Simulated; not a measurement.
Stackings of close-packed layers of HgSe (tetrahedral net, letters for double layers), each relaxed to a stress under 0.05 GPa; h and k mark layers whose two neighbours have the same or different letters; energies count from the stacking AB (P6_3mc).

The calculation used DFT PBEsol, scalar-relativistic, plane waves, PAW.

Cutoff 420 eV, Gaussian smearing of 0.10 eV, energies at zero smearing, symmetry of each start kept, no spin polarisation.

| start | atoms | k mesh | excess energy (meV/atom) | excess energy on a denser mesh (meV/atom) | spacing of like layers (Å) | a (Å) | gap on the mesh (eV) | denser mesh |
| --- | --- | --- | --- | --- | --- | --- | --- | --- |
| ABC (kkk) | 6 | 12×12×4 | -5.7 | -5.7 | 3.540 | 4.336 | 0 | 21×21×8 |
| ABCB (hkhk) | 8 | 12×12×3 | - | -2.7 | 3.544 | 4.336 | 0 | 21×21×6 |

Spin-orbit coupling is left out, which matters for the bands of heavy elements.

Small energy differences in metals hang on the k mesh (about 10 mJ/m² or 1 to 2 meV/atom on the mesh of the relaxation).

The bands only touch here, so at this level the crystal is a zero-gap semiconductor or semimetal, not an ordinary metal; spin–orbit coupling, left out, can open or move such a gap.

Cost: 2 runs of about 9.5 core-minutes in all, on Arm Neoverse V1 (shared hosts).